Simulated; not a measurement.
ZnCo3B2, a known structure type with other elements, at an estimated volume

```
CELL_PARAMETERS angstrom
0.00000 2.93612 0.00000
4.82743 -1.46806 0.00000
1.64837 0.00000 -8.40491
ATOMIC_POSITIONS crystal
Co 0.21879 0.43758 0.74873
Co 0.78121 0.56242 0.25127
Co 0.49680 0.99360 0.71032
Co 0.50320 0.00640 0.28968
Co 0.63894 0.27788 0.99695
Co 0.36106 0.72212 0.00305
Zn 0.13845 0.27690 0.47466
Zn 0.86155 0.72310 0.52534
B 0.15500 0.31000 0.18490
B 0.84500 0.69000 0.81510
B 0.01450 0.02900 0.88810
B 0.98550 0.97100 0.11190
```

Level: r2SCAN, no spin polarisation; 500 eV; 6×6×2 Γ-centred mesh; fermi-dirac occupations (width 0.1 eV); the program, fixed geometry.

Is it stable against the elements?

-0.04 eV an atom against the elements' usual phases (free molecules for gases, crystals otherwise, with no correction for O₂ or N₂), too near zero to call. Relaxing would lower it.

Where is the largest force?

The largest is on Co5 (and as large on other atoms): 1.11 eV/Å, components (-0.95, 0.00, -0.56). It makes 43° with the line to a nearest neighbour, B12 at 2.18 Å, pointing towards it.

Is the cell too large or too small?

The pressure is -20.9 GPa (compression positive), so with the atoms held at these fractions the cell would first shrink; the forces are large, so a full relaxation may end otherwise. The principal stresses -23.9, -21.4, -17.4 GPa differ, so its shape would change too.

What happens at the Fermi level?

It is a metal, with about 13 states/eV a cell as the mean within 0.25 eV of the Fermi level, mostly Co d (89 %).

Give the Bader charges.

Bader charges in e: Zn +0.22, Co +0.01 to +0.33, B -0.37 to -0.30. In the mean Zn gives up most and B takes most.

Origin: a known structure type with other elements, at an estimated volume, so it need not be a known compound. Caveats: no spin polarisation, so a magnetic state may lie lower; the k mesh is coarse if the cell is a metal; atoms or cell far from equilibrium.

Time and hardware: the run behind this (12 atoms in its input) took 3 min on one thread (processor not recorded). The program was a development build.
